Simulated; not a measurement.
These are results of DFT PBE, scalar-relativistic, plane waves, PAW, and for the lanthanide a 4f-in-core norm-conserving potential, not measurements. Cutoff 770 eV, Γ-centred meshes of about 0.25 Å⁻¹ or finer for metals and 0.3 Å⁻¹ for insulators (2π included), Gaussian smearing. No spin polarisation.

All energies are static (0 K, no zero-point motion).

Compare these two cells of RbErSe2, each relaxed at this level.

A.

```cif
data_structure
_symmetry_space_group_name_H-M 'P-3m1'
_symmetry_Int_Tables_number 164
_cell_length_a 4.1806
_cell_length_b 4.1806
_cell_length_c 8.1715
_cell_angle_alpha 90.000
_cell_angle_beta 90.000
_cell_angle_gamma 120.000
_cell_volume 123.68
loop_
_atom_site_label
_atom_site_type_symbol
_atom_site_symmetry_multiplicity
_atom_site_Wyckoff_symbol
_atom_site_fract_x
_atom_site_fract_y
_atom_site_fract_z
_atom_site_occupancy
Rb1 Rb 1 b 0.00000 0.00000 0.50000 1
Er1 Er 1 a 0.00000 0.00000 0.00000 1
Se1 Se 2 d 0.33333 0.66667 0.19219 1
```

B.

```cif
data_structure
_symmetry_space_group_name_H-M 'P4/nmm:1'
_symmetry_Int_Tables_number 129
_cell_length_a 5.2511
_cell_length_b 5.2511
_cell_length_c 11.0280
_cell_angle_alpha 90.000
_cell_angle_beta 90.000
_cell_angle_gamma 90.000
_cell_volume 304.09
loop_
_atom_site_label
_atom_site_type_symbol
_atom_site_symmetry_multiplicity
_atom_site_Wyckoff_symbol
_atom_site_fract_x
_atom_site_fract_y
_atom_site_fract_z
_atom_site_occupancy
Rb1 Rb 2 c 0.00000 0.50000 0.35780 1
Er1 Er 2 c 0.00000 0.50000 0.90486 1
Se1 Se 2 c 0.00000 0.50000 0.67196 1
Se2 Se 2 a 0.00000 0.00000 0.00000 1
```

Problem. Which would you expect to be lower, and how large is the difference?

Solution. A is lower, by 125 meV/atom. A has space group P-3m1 (No. 164), 30.9 Å³/atom and a gap of 2.06 eV on its mesh; B has space group P4/nmm (No. 129), 38.0 Å³/atom and a gap of 1.77 eV. Counting Se atoms around Er and Rb (those within 1.25 times the shortest such distance or 1.15 times the sum of covalent radii, 1.27 where that leaves under three; a plus sign parts nearer from farther groups), A has Rb 6, Er 6 and B has Rb 5, Er 1+4. The denser one is the lower, and pressure would at first widen the difference. In A, around Rb lie 6 Se at 3.49 Å, 2 Er at 4.09 Å and 6 Rb at 4.18 Å; Er is surrounded by 6 Se at 2.88 Å and 2 Rb at 4.09 Å; around Se lie 3 Er at 2.88 Å and 3 Rb at 3.49 Å. In B, Rb has 1 Se at 3.46 Å and 4 Se at 3.73 Å; Er is surrounded by 1 Se at 2.57 Å and 4 Se at 2.83 Å; Se on a site of symmetry 4mm is surrounded by 1 Er at 2.57 Å, 1 Rb at 3.46 Å and 4 Rb at 3.73 Å; 1 more site not described. Both come from trial cells of a structure search, whose lowest cell (R-3m, 30.6 Å³/atom) lies 30 meV/atom below the lower of the two. The part of the Crystallography Open Database at hand lists RbErSe2 in space group No. 166, which no cell shown has.

Kohn–Sham gaps at this level usually fall short of measured ones. Cells relaxed within their symmetry can be saddle points. Some structure types and database cells were kept out of the candidates from the start, so a known form may be missing.

The lanthanide is trivalent by construction, without f bands, f moments or other valences.

Run times: 3 of the runs behind this (PBE cell relaxation; inputs of 4 to 8 atoms) took 63 s to 11 min of wall time each, on one thread of Arm Neoverse V1. Launch command: `dft run input.yaml --threads 1 --pin off --max-ram 2816MiB --backend cpu --events-out ev --progress --plain --runs-dir out`. The hosts were shared, and the program was a development build.
